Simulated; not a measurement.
Relaxed sheet of SnSO (a trial structure of the 1T type):

```
Sn O S
1.0
     3.44003    0.00000    0.00000
    -1.72001    2.97915    0.00000
     0.00000    0.00000   32.00000
Sn O S
1 1 1
Direct
  0.00000 0.00000 0.50615
  0.33333 0.66667 0.53586
  0.66667 0.33333 0.45799
```

These are results of DFT PBE+D3(BJ), scalar-relativistic, plane waves, PAW, not measurements. Plane waves to 420 eV, a k mesh through Γ of 9×9×1 on the computed 3-atom cell and Gaussian smearing (0.02 eV); no spin polarisation. No periodic images along c.

Atoms relax at each strain; stress is positive in compression. Unstrained: gap 0.83 eV, thickness 2.492 Å.

(1) How does it respond to biaxial strain of -4, -2, +2, +4, +7 %?

An odd mesh misses points on the zone edge, so a gap read on it can be too wide. Gaps are read on the k points sampled, so a band crossing between them can be missed.

Results:

(1)
```json
{"strain (%)": "-4", "ΔE (meV/cell)": "132.2", "σxx (N/m)": "5.68", "σyy (N/m)": "5.68", "gap": "0.52 eV", "thickness (Å)": "2.604"}
{"strain (%)": "-2", "ΔE (meV/cell)": "31.3", "σxx (N/m)": "2.57", "σyy (N/m)": "2.57", "gap": "0.69 eV", "thickness (Å)": "2.548"}
{"strain (%)": "+2", "ΔE (meV/cell)": "27.8", "σxx (N/m)": "-2.08", "σyy (N/m)": "-2.08", "gap": "0.97 eV", "thickness (Å)": "2.433"}
{"strain (%)": "+4", "ΔE (meV/cell)": "105.5", "σxx (N/m)": "-3.75", "σyy (N/m)": "-3.75", "gap": "1.09 eV", "thickness (Å)": "2.372"}
{"strain (%)": "+7", "ΔE (meV/cell)": "297.7", "σxx (N/m)": "-5.63", "σyy (N/m)": "-5.63", "gap": "1.23 eV", "thickness (Å)": "2.276"}
```

Wall times with 3 atoms in the input, where recorded: PBE+D3(BJ) cell relaxation, 14 s; PBE+D3(BJ) relaxation (5 runs), 19 to 24 s each. They ran on one thread (processor not recorded). Launch command: `dft run input.yaml --threads 1 --pin off --max-ram 3072MiB --backend cpu --events-out ev --progress --plain --runs-dir out`. The times give a sense of scale, and aren't a controlled comparison. The program was a development build.
